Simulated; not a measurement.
# armchair WS2 nanoribbon (N = 7, bare edges): bands by functional and under strain

What gap, if any, does the armchair WS2 nanoribbon (N = 7, bare edges) have, and how does it change with the functional and under strain?

Calculated with an electronic-structure code; DFT PBE, plane waves, PAW; relaxation of a wire's period, in the first sound run; inputs show where later runs differ.

This is a report of a sequence of runs, with most program output left out.

### Step 1. Starting point

The cell holds 21 atoms: 7 W and 14 S. Cell: a = 16.540 Å, b = 10.140 Å, c = 5.508 Å, α = 90.0°, β = 90.0°, γ = 90.0°. Vacuum lies along a and b. The structure's axis is c.

### Step 2. The relaxed wire

Band widths follow the bond lengths, so the wire is relaxed first. The atoms and the third cell vector are free; the box across stays fixed as vacuum. Moments are seeded so that a magnetic state can form if it lies lower. A Fermi-Dirac smearing is set since the result may be a metal. The pressure printed is a third of the stress's trace over the whole box, vacuum included; only the stress along the axis is relaxed.

The input, input.yaml:

```yaml
crystal:
  lattice:
    - [16.54, 0.0, 0.0]
    - [0.0, 10.14, 0.0]
    - [0.0, 0.0, 5.5079215681]
  atoms:
    - { symbol: W, position: [0.211608222, 0.5, 0.0], spin: 0.3 }
    - { symbol: W, position: [0.403869407, 0.5, 0.0] }
    - { symbol: W, position: [0.596130593, 0.5, 0.0] }
    - { symbol: W, position: [0.788391778, 0.5, 0.0], spin: 0.3 }
    - { symbol: S, position: [0.211608222, 0.654832347, 0.333333333] }
    - { symbol: S, position: [0.211608222, 0.345167653, 0.333333333] }
    - { symbol: S, position: [0.403869407, 0.654832347, 0.333333333] }
    - { symbol: S, position: [0.403869407, 0.345167653, 0.333333333] }
    - { symbol: S, position: [0.596130593, 0.654832347, 0.333333333] }
    - { symbol: S, position: [0.596130593, 0.345167653, 0.333333333] }
    - { symbol: S, position: [0.788391778, 0.654832347, 0.333333333] }
    - { symbol: S, position: [0.788391778, 0.345167653, 0.333333333] }
    - { symbol: W, position: [0.307738815, 0.5, 0.5] }
    - { symbol: W, position: [0.5, 0.5, 0.5] }
    - { symbol: W, position: [0.692261185, 0.5, 0.5] }
    - { symbol: S, position: [0.307738815, 0.654832347, 0.833333333] }
    - { symbol: S, position: [0.307738815, 0.345167653, 0.833333333] }
    - { symbol: S, position: [0.5, 0.654832347, 0.833333333] }
    - { symbol: S, position: [0.5, 0.345167653, 0.833333333] }
    - { symbol: S, position: [0.692261185, 0.654832347, 0.833333333] }
    - { symbol: S, position: [0.692261185, 0.345167653, 0.833333333] }
magnetization:
  spin_polarized: true
kpoints:
  mp_grid: { grid: [1, 1, 15] }
scf:
  occupations: { method: fermi_dirac, width: 0.05 }
hamiltonian:
  xc: pbe
relax:
  cell: { fix: [a, b, alpha, beta, gamma] }
  max_steps: 60
```

Launch:

```console
$ dft run input.yaml --threads 4 --pin off --max-ram 16384MiB --backend cpu --events-out ev --progress --plain --runs-dir out
```

Elapsed: 9.5 min, on 4 threads of Arm Neoverse V1, shared host; peak memory 2.8 GiB.

Relaxation path:

| step | energy less that of the first step (eV) | largest force component (eV/Å) | pressure (GPa) | volume (Å³) |
| --- | --- | --- | --- | --- |
| 1 | 0.0000 | 2.3778 | -1.14 | 923.76 |
| 2 | -1.0297 | 0.6486 | 0.24 | 915.19 |
| 3 | -1.2265 | 0.2337 | 0.17 | 916.73 |
| 4 | -1.2434 | 0.1094 | 0.06 | 915.99 |
| 5 | -1.2500 | 0.0489 | -0.02 | 916.94 |
| 6 | -1.2506 | 0.0194 | 0.03 | 916.51 |
| 7 | -1.2507 | 0.0021 | 0.01 | 916.81 |
| 8* | -1.2503 | 0.0021 | 0.01 | 916.81 |

Relaxation steps marked * repeat the geometry before them on a plane-wave basis chosen anew for their cell, so energy and pressure can jump there.

Forces are held to the 4 operations that the run works with; a distortion that breaks them can't arise in this run.

| cell as run | before | after | change |
| --- | --- | --- | --- |
| c (Å) | 5.508 | 5.466 | -0.8 % |

The atoms that moved most (Å, along periodic axes as changes of fractional coordinates times the final cell, across vacuum about the mean position):

| atom | dx | dy | dz | length |
| --- | --- | --- | --- | --- |
| W4 | -0.248 | 0.000 | 0.169 | 0.300 |
| W1 | 0.248 | 0.000 | 0.169 | 0.300 |
| S5 | -0.116 | 0.020 | -0.054 | 0.130 |
| S6 | -0.116 | -0.020 | -0.054 | 0.130 |
| S12 | 0.116 | -0.020 | -0.054 | 0.130 |
| S11 | 0.116 | 0.020 | -0.054 | 0.130 |
| W13 | -0.107 | 0.000 | 0.056 | 0.121 |
| W15 | 0.107 | 0.000 | 0.056 | 0.121 |

This step gave:

```yaml
energy_at_zero_smearing: -85331.7083 eV
cell_length_along_the_wire: 5.466 Å
```

The cell's length comes to 5.466 Å with no moment.

### Step 3. The wire at its relaxed period

This step: DFT PBE, plane waves, PAW; bands of a perfect wire.

At the relaxed period the bands are computed along the axis; those that cross an energy going forward count the channels that a perfect wire would open there.

The input, input.yaml:

```yaml
crystal:
  lattice:
    - [16.54, 0.0, 0.0]
    - [0.0, 10.14, 0.0]
    - [0.0, 0.0, 5.4664745615]
  atoms:
    - { symbol: W, position: [0.22661829, 0.5, 0.030961128] }
    - { symbol: W, position: [0.402835725, 0.5, 0.992695525] }
    - { symbol: W, position: [0.597164275, 0.5, 0.992695525] }
    - { symbol: W, position: [0.77338171, 0.5, 0.030961128] }
    - { symbol: S, position: [0.204575337, 0.656788566, 0.323480803] }
    - { symbol: S, position: [0.204575337, 0.343211434, 0.323480803] }
    - { symbol: S, position: [0.401506643, 0.651844118, 0.334288274] }
    - { symbol: S, position: [0.401506643, 0.348155882, 0.334288274] }
    - { symbol: S, position: [0.598493357, 0.651844118, 0.334288274] }
    - { symbol: S, position: [0.598493357, 0.348155882, 0.334288274] }
    - { symbol: S, position: [0.795424663, 0.656788566, 0.323480803] }
    - { symbol: S, position: [0.795424663, 0.343211434, 0.323480803] }
    - { symbol: W, position: [0.301283848, 0.5, 0.510237608] }
    - { symbol: W, position: [0.5, 0.5, 0.501744958] }
    - { symbol: W, position: [0.698716152, 0.5, 0.510237608] }
    - { symbol: S, position: [0.308555532, 0.661580648, 0.824459409] }
    - { symbol: S, position: [0.308555532, 0.338419352, 0.824459409] }
    - { symbol: S, position: [0.5, 0.655775605, 0.834109616] }
    - { symbol: S, position: [0.5, 0.344224395, 0.834109616] }
    - { symbol: S, position: [0.691444468, 0.661580648, 0.824459409] }
    - { symbol: S, position: [0.691444468, 0.338419352, 0.824459409] }
kpoints:
  mp_grid: { grid: [1, 1, 15] }
  band_path: { path: ["Γ", Z], npoints: 50 }
scf:
  occupations: { method: fermi_dirac, width: 0.05 }
hamiltonian:
  xc: pbe
output:
  dos: { e_range: [-5, 4] }
  write_potential: true
  write_density: true
  volumetric_format: npy
  elf: true
```

The job ended after 2.5 min (4 threads; peak memory 4.3 GiB).

This step gave:

```
energy at zero smearing : -85331.7087 eV
band gap                : 0.3847 eV
```

Electronic bands along the path, in eV, zero at the Fermi level; v1 is the highest filled band, c1 the lowest empty one:

| point | v4 | v3 | v2 | v1 | c1 | c2 | c3 | c4 |
| --- | --- | --- | --- | --- | --- | --- | --- | --- |
| Γ | -0.83 | -0.77 | -0.55 | -0.18 | 0.20 | 0.22 | 0.40 | 0.43 |
| halfway | -0.89 | -0.76 | -0.45 | -0.37 | 0.37 | 0.43 | 0.51 | 0.56 |
| Z | -0.84 | -0.75 | -0.50 | -0.45 | 0.37 | 0.40 | 0.75 | 0.77 |

Valence density in the cb plane at fractional x = 0.301, with atoms of W and S within 0.2 Å of it. It is the smooth field of the valence electrons, not physical close to the nuclei.

Values in e/Å³, 24 rows by 15 columns, each cell a mean:
```
0.0 0.0 0.0 0.0 0.0 0.0 0.0 0.0 0.0 0.0 0.0 0.0 0.0 0.0 0.0
0.0 0.0 0.0 0.0 0.0 0.0 0.0 0.0 0.0 0.0 0.0 0.0 0.0 0.0 0.0
0.0 0.0 0.0 0.0 0.0 0.0 0.0 0.0 0.0 0.0 0.0 0.0 0.0 0.0 0.0
0.0 0.0 0.0 0.0 0.0 0.0 0.0 0.0 0.0 0.0 0.0 0.0 0.0 0.0 0.0
0.0 0.0 0.0 0.0 0.0 0.0 0.0 0.0 0.0 0.0 0.0 0.1 0.1 0.1 0.1
0.1 0.0 0.0 0.0 0.0 0.0 0.0 0.0 0.0 0.1 0.2 0.4 0.5 0.4 0.2
0.2 0.1 0.0 0.0 0.1 0.1 0.1 0.1 0.1 0.2 0.5 0.9 1.1 1.0 0.6
0.4 0.1 0.1 0.1 0.1 0.1 0.1 0.1 0.1 0.3 0.8 1.0 0.6 0.9 0.9
0.4 0.2 0.1 0.1 0.1 0.2 0.2 0.2 0.3 0.5 0.9 1.1 0.7 0.9 1.0
0.4 0.2 0.1 0.1 0.2 0.3 0.5 1.0 0.9 0.7 0.8 1.0 1.0 1.0 0.7
0.4 0.3 0.2 0.2 0.2 0.6 2.2 4.0 3.8 2.0 0.7 0.5 0.5 0.5 0.4
0.4 0.4 0.3 0.3 0.3 1.2 4.1 4.8 4.9 3.6 1.0 0.3 0.3 0.3 0.3
0.4 0.3 0.3 0.2 0.3 1.0 3.4 4.9 4.8 3.0 0.9 0.4 0.3 0.3 0.4
0.4 0.2 0.2 0.2 0.2 0.4 1.2 2.4 2.2 1.2 0.7 0.7 0.7 0.7 0.5
0.4 0.2 0.1 0.1 0.2 0.2 0.3 0.4 0.5 0.5 0.9 1.1 1.0 1.1 0.9
0.4 0.1 0.1 0.1 0.1 0.1 0.2 0.2 0.2 0.4 0.9 1.0 0.4 0.8 1.0
0.3 0.1 0.1 0.1 0.1 0.1 0.1 0.1 0.1 0.3 0.7 1.0 1.0 1.0 0.8
0.1 0.1 0.0 0.0 0.0 0.0 0.0 0.0 0.0 0.1 0.3 0.6 0.9 0.7 0.4
0.1 0.0 0.0 0.0 0.0 0.0 0.0 0.0 0.0 0.0 0.1 0.2 0.2 0.2 0.1
0.0 0.0 0.0 0.0 0.0 0.0 0.0 0.0 0.0 0.0 0.0 0.0 0.1 0.0 0.0
0.0 0.0 0.0 0.0 0.0 0.0 0.0 0.0 0.0 0.0 0.0 0.0 0.0 0.0 0.0
0.0 0.0 0.0 0.0 0.0 0.0 0.0 0.0 0.0 0.0 0.0 0.0 0.0 0.0 0.0
0.0 0.0 0.0 0.0 0.0 0.0 0.0 0.0 0.0 0.0 0.0 0.0 0.0 0.0 0.0
0.0 0.0 0.0 0.0 0.0 0.0 0.0 0.0 0.0 0.0 0.0 0.0 0.0 0.0 0.0
```
Columns run along c (5.5 Å), rows up along b (10.1 Å). Atoms in or near the plane, at fractional coordinates: W at (0.51, 0.50), S at (0.82, 0.66), S at (0.82, 0.34).

ELF in the cb plane at fractional x = 0.301, with atoms of W and S within 0.2 Å of it. It is the smooth field of the valence electrons, not physical close to the nuclei.

Values, 24 rows by 15 columns, each cell a mean:
```
0.00 0.00 0.00 0.00 0.00 0.00 0.00 0.00 0.00 0.00 0.00 0.00 0.00 0.00 0.00
0.00 0.00 0.00 0.00 0.00 0.00 0.00 0.00 0.00 0.00 0.01 0.02 0.04 0.03 0.01
0.02 0.00 0.00 0.00 0.00 0.00 0.00 0.00 0.00 0.01 0.06 0.16 0.23 0.20 0.10
0.08 0.01 0.00 0.01 0.01 0.01 0.00 0.00 0.01 0.05 0.24 0.47 0.57 0.52 0.33
0.25 0.03 0.01 0.01 0.02 0.02 0.01 0.01 0.02 0.15 0.52 0.76 0.83 0.80 0.64
0.47 0.08 0.02 0.02 0.03 0.03 0.03 0.02 0.05 0.33 0.74 0.89 0.93 0.91 0.83
0.61 0.14 0.03 0.04 0.06 0.07 0.06 0.05 0.12 0.51 0.82 0.88 0.87 0.88 0.86
0.65 0.20 0.05 0.06 0.09 0.12 0.12 0.12 0.24 0.63 0.82 0.57 0.21 0.43 0.78
0.64 0.24 0.09 0.09 0.13 0.16 0.18 0.20 0.31 0.64 0.84 0.60 0.20 0.42 0.77
0.53 0.26 0.16 0.16 0.15 0.14 0.21 0.37 0.37 0.41 0.68 0.76 0.67 0.71 0.73
0.40 0.35 0.34 0.32 0.21 0.22 0.55 0.67 0.65 0.49 0.33 0.48 0.53 0.51 0.46
0.41 0.48 0.51 0.49 0.30 0.40 0.68 0.25 0.33 0.64 0.29 0.19 0.23 0.22 0.28
0.39 0.43 0.45 0.43 0.26 0.33 0.66 0.47 0.51 0.60 0.28 0.28 0.34 0.32 0.33
0.45 0.30 0.24 0.23 0.17 0.15 0.37 0.59 0.57 0.39 0.47 0.65 0.66 0.66 0.61
0.60 0.25 0.12 0.12 0.14 0.15 0.17 0.24 0.30 0.53 0.80 0.73 0.49 0.62 0.78
0.65 0.23 0.07 0.07 0.11 0.14 0.16 0.17 0.30 0.67 0.83 0.50 0.07 0.31 0.76
0.64 0.18 0.04 0.05 0.07 0.09 0.09 0.08 0.18 0.58 0.82 0.74 0.56 0.70 0.83
0.56 0.11 0.02 0.03 0.04 0.05 0.04 0.03 0.08 0.43 0.80 0.91 0.93 0.93 0.86
0.37 0.05 0.01 0.02 0.02 0.02 0.02 0.01 0.03 0.24 0.65 0.85 0.90 0.88 0.76
0.16 0.02 0.01 0.01 0.01 0.01 0.01 0.00 0.01 0.09 0.38 0.64 0.73 0.69 0.50
0.04 0.01 0.00 0.00 0.01 0.00 0.00 0.00 0.00 0.02 0.14 0.31 0.40 0.36 0.20
0.01 0.00 0.00 0.00 0.00 0.00 0.00 0.00 0.00 0.01 0.03 0.08 0.11 0.10 0.04
0.00 0.00 0.00 0.00 0.00 0.00 0.00 0.00 0.00 0.00 0.00 0.01 0.01 0.01 0.00
0.00 0.00 0.00 0.00 0.00 0.00 0.00 0.00 0.00 0.00 0.00 0.00 0.00 0.00 0.00
```
Columns run along c (5.5 Å), rows up along b (10.1 Å). Atoms in or near the plane, at fractional coordinates: W at (0.51, 0.50), S at (0.82, 0.66), S at (0.82, 0.34).

Electrostatic potential energy in the cb plane at fractional x = 0.301, with atoms of W and S within 0.2 Å of it. With pseudopotentials it is smooth inside the atoms' cores, unlike the true potential.

Values in eV, 24 rows by 15 columns, each cell a mean:
```
  7   7   7   7   7   7   7   7   7   7   7   7   7   7   7
  7   7   7   7   7   7   7   7   7   7   7   7   7   7   7
  7   7   7   7   7   7   7   7   7   7   7   7   7   7   7
  7   7   7   7   7   7   7   7   7   7   7   7   7   7   7
  6   7   7   7   7   7   7   7   7   6   6   6   5   5   6
  5   6   7   7   7   7   7   7   6   5   3   0  -3  -1   3
  2   5   6   6   6   6   6   6   6   3  -5 -22 -30 -26  -9
 -1   4   6   6   5   5   5   5   4   1 -17 -35 -29 -34 -25
 -1   4   5   5   4   3   2   1   1  -1 -16 -35 -33 -36 -23
  0   3   4   4   2  -2 -10 -17 -16  -9  -7 -18 -26 -21  -7
 -1   0   2   3  -1 -13 -33 -40 -39 -31 -11  -3  -3  -2  -1
 -3  -1   1   2  -3 -22 -40 -40 -40 -39 -19  -2   1   0  -2
 -2  -1   1   2  -2 -19 -39 -40 -40 -37 -16  -2   0   0  -1
  0   2   3   3   1  -7 -22 -33 -32 -20  -8  -7 -11  -8  -3
  0   3   4   5   4   1  -2  -6  -5  -4 -11 -29 -35 -32 -15
 -2   4   5   5   5   4   4   3   3   0 -18 -35 -28 -34 -27
  0   5   6   6   6   6   6   6   5   2 -12 -33 -34 -35 -19
  4   6   6   6   6   6   6   6   6   4   0 -10 -17 -12  -2
  6   6   7   7   7   7   7   7   6   6   5   4   3   3   5
  7   7   7   7   7   7   7   7   7   7   6   6   6   6   6
  7   7   7   7   7   7   7   7   7   7   7   7   7   7   7
  7   7   7   7   7   7   7   7   7   7   7   7   7   7   7
  7   7   7   7   7   7   7   7   7   7   7   7   7   7   7
  7   7   7   7   7   7   7   7   7   7   7   7   7   7   7
```
Columns run along c (5.5 Å; values clipped at the 3rd and 97th percentile), rows up along b (10.1 Å). Atoms in or near the plane, at fractional coordinates: W at (0.51, 0.50), S at (0.82, 0.66), S at (0.82, 0.34).

The gap is 0.385 eV, with spin left out.

### Step 4. Levels at the same atoms, k-mesh 1×1×11

This step: DFT LDA, plane waves, PAW; bands of a perfect wire at the PBE geometry.

The atoms stay at the PBE geometry and the functional changes. At fixed atoms LDA and the gradient-corrected functionals usually give like bands; this run checks that. Against the first PBE run of this kind, the mesh along the wire has 11 points against 15.

input.yaml, as its differences from that of step 3:

```diff
@@ -28,3 +28,3 @@
 kpoints:
-  mp_grid: { grid: [1, 1, 15] }
+  mp_grid: { grid: [1, 1, 11] }
   band_path: { path: ["Γ", Z], npoints: 50 }
@@ -33,8 +33,2 @@
 hamiltonian:
-  xc: pbe
-output:
-  dos: { e_range: [-5, 4] }
-  write_potential: true
-  write_density: true
-  volumetric_format: npy
-  elf: true
+  xc: lda
```

Wall time 2.1 min (4 threads); peak memory 4.1 GiB; 8.5 min of CPU time.

Numbers from this step:

| Quantity | Value |
| --- | --- |
| energy at zero smearing | -83090.7696 eV |
| band gap | 0.3378 eV |

Electronic bands along the path, in eV, zero at the Fermi level; v1 is the highest filled band, c1 the lowest empty one:

| point | v4 | v3 | v2 | v1 | c1 | c2 | c3 | c4 |
| --- | --- | --- | --- | --- | --- | --- | --- | --- |
| Γ | -0.78 | -0.75 | -0.51 | -0.17 | 0.17 | 0.21 | 0.37 | 0.40 |
| halfway | -0.83 | -0.70 | -0.41 | -0.34 | 0.32 | 0.39 | 0.50 | 0.54 |
| Z | -0.77 | -0.68 | -0.47 | -0.41 | 0.33 | 0.37 | 0.76 | 0.79 |

The gap is 0.338 eV, against 0.385 eV under PBE at the relaxed period.

### Step 5. Levels at the same atoms, k-mesh 1×1×11 (run 2)

This step: DFT PBEsol, plane waves, PAW; bands of a perfect wire at the PBE geometry.

input.yaml, as its differences from that of step 4:

```diff
@@ -33,2 +33,2 @@
 hamiltonian:
-  xc: lda
+  xc: pbesol
```

Run time: 2.1 min. Hardware: 4 threads; peak memory 4.1 GiB; 8.5 min of CPU time.

Electronic bands along the path, in eV, zero at the Fermi level; v1 is the highest filled band, c1 the lowest empty one:

| point | v4 | v3 | v2 | v1 | c1 | c2 | c3 | c4 |
| --- | --- | --- | --- | --- | --- | --- | --- | --- |
| Γ | -0.81 | -0.76 | -0.54 | -0.18 | 0.19 | 0.22 | 0.38 | 0.41 |
| halfway | -0.87 | -0.74 | -0.44 | -0.36 | 0.34 | 0.41 | 0.51 | 0.55 |
| Z | -0.82 | -0.72 | -0.50 | -0.44 | 0.35 | 0.38 | 0.76 | 0.78 |

The gap is 0.365 eV, against 0.385 eV under PBE at the relaxed period.

### Step 6. Levels at the same atoms, cutoff 500 eV, k-mesh 1×1×11

This step: DFT r2SCAN, plane waves, PAW; bands of a perfect wire at the PBE geometry.

The atoms stay at the PBE geometry and the functional changes. r2SCAN also reads the kinetic-energy density; it often gives larger moments and wider gaps than PBE, at a higher cost. Against the first PBE run of this kind, the cutoff is 500 eV against 420 and the mesh along the wire has 11 points against 15.

input.yaml, as its differences from that of step 5:

```diff
@@ -33,2 +33,2 @@
 hamiltonian:
-  xc: pbesol
+  xc: r2scan
```

Elapsed: 3.7 min, on 4 threads; peak memory 6.2 GiB; 15 min of CPU time.

The gap is 0.541 eV, against 0.385 eV under PBE at the relaxed period.

### Step 7. Side by side

Times are for 4 threads of Arm Neoverse V1, shared host. The runs compared:

| no. | level | band gap (eV) | time | memory (GiB) |
| --- | --- | --- | --- | --- |
| 1 | LDA | 0.3378 | 2.1 min | 4.1 |
| 2 | PBEsol | 0.3647 | 2.1 min | 4.1 |
| 3 | r2SCAN | 0.5406 | 3.7 min | 6.2 |

### Step 8. With spin-orbit coupling, k-mesh 1×1×10

This step: DFT PBE, plane waves, fully relativistic PAW; bands of a perfect wire with spin-orbit coupling.

Spin-orbit coupling mixes the spins and splits bands that cross or touch without it, so it can open or close channels. Fully relativistic datasets take the place of the scalar ones. Against the first PBE run of this kind, the mesh along the wire has 10 points against 15.

input.yaml, as its differences from that of step 6:

```diff
@@ -28,3 +28,3 @@
 kpoints:
-  mp_grid: { grid: [1, 1, 11] }
+  mp_grid: { grid: [1, 1, 10] }
   band_path: { path: ["Γ", Z], npoints: 50 }
@@ -33,2 +33,6 @@
 hamiltonian:
-  xc: r2scan
+  xc: pbe
+  pseudopotentials: { kind: paw_fr }
+magnetization:
+  noncollinear: true
+  spin_orbit: true
```

Wall time 29 min (4 threads); peak memory 14 GiB; 2 h of CPU time.

This step gave:

```
energy at zero smearing : -85504.0797 eV
band gap                : 0.3666 eV
```

The electronic bands at the labelled points (eV, zero at the Fermi level; v1 is the highest filled band, c1 the lowest empty one):

| point | v4 | v3 | v2 | v1 | c1 | c2 | c3 | c4 |
| --- | --- | --- | --- | --- | --- | --- | --- | --- |
| Γ | -0.55 | -0.55 | -0.17 | -0.17 | 0.19 | 0.19 | 0.25 | 0.25 |
| halfway | -0.46 | -0.46 | -0.37 | -0.37 | 0.33 | 0.33 | 0.38 | 0.38 |
| Z | -0.51 | -0.51 | -0.46 | -0.46 | 0.35 | 0.35 | 0.37 | 0.37 |

The gap is 0.367 eV, against 0.385 eV under PBE at the relaxed period, with no moment.

(Part 1 of 2 ends here.)

[Logs are printed without paths, hosts, clocks, repeated set-up lines and the standing remarks that a program may print on its own settings, such as how far it seeks lower states.]

[Hosts, paths, dates, database ids (printed as entryN), source tags and the programs' standing remarks are cut or masked in the printed files.]
